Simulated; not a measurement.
Theory: DFT PBE, scalar-relativistic, plane waves, PAW. All cells share a 420 eV cutoff and Γ-centred k meshes spaced about 0.3 Å⁻¹ or finer (0.25 for metals, 2π included). No spin polarisation in the final relaxations.

Temperature and zero-point effects are left out. All come from trial cells, and lower structures may exist.

Question: These unrelaxed guesses for Mo3W are each relaxed within their symmetry. Order them by the energy at which they end, lowest first.
A.

Space group Cmmm (No. 65). a = 3.180 Å, b = 4.500 Å, c = 8.990 Å, α = 90.00°, β = 90.00°, γ = 90.00°
```json
{"atom": "Mo", "site": "4l", "symmetry": "mm2", "x": "0.5000", "y": "0.0000", "z": "0.2500"}
{"atom": "Mo", "site": "2d", "symmetry": "mmm", "x": "0.0000", "y": "0.0000", "z": "0.5000"}
{"atom": "W", "site": "2a", "symmetry": "mmm", "x": "0.0000", "y": "0.0000", "z": "0.0000"}
```

B.

Space group Pm-3n (No. 223). a = 5.080 Å, b = 5.080 Å, c = 5.080 Å, α = 90.00°, β = 90.00°, γ = 90.00°
```json
{"atom": "Mo", "site": "6c", "symmetry": "-4m.2", "x": "0.0000", "y": "0.5000", "z": "0.7500"}
{"atom": "W", "site": "2a", "symmetry": "m-3.", "x": "0.5000", "y": "0.5000", "z": "0.5000"}
```

C.

Space group P4/mmm (No. 123). a = 3.180 Å, b = 3.180 Å, c = 6.360 Å, α = 90.00°, β = 90.00°, γ = 90.00°
```json
{"atom": "Mo", "site": "2h", "symmetry": "4mm", "x": "0.5000", "y": "0.5000", "z": "0.7500"}
{"atom": "Mo", "site": "1b", "symmetry": "4/mmm", "x": "0.0000", "y": "0.0000", "z": "0.5000"}
{"atom": "W", "site": "1a", "symmetry": "4/mmm", "x": "0.0000", "y": "0.0000", "z": "0.0000"}
```

Answer: C (ends in P4/mmm, 0 meV/atom), A (ends in Cmmm, 11 meV/atom), B (ends in Pm-3n, A15 type, 94 meV/atom).

For metals, differences of a few meV/atom aren't resolved. These runs have no spin–orbit coupling, which can matter for W. With atoms moved at random, P4/mmm came back. Without a clear test, and held by symmetry: Cmmm and Pm-3n. Some candidate types were left out of the draw beforehand, so a known form may be missing.

Run times: 6 of the runs behind this (PBE cell relaxation; inputs of 4 to 8 atoms) took 11 to 98 s of wall time each (median 32 s), on one thread of Arm Neoverse V2. Launch command: `dft run input.yaml --threads 1 --pin off --max-ram 2560MiB --backend cpu --events-out ev --progress --plain --runs-dir out`. The hosts were shared with other jobs. The program was a development build.
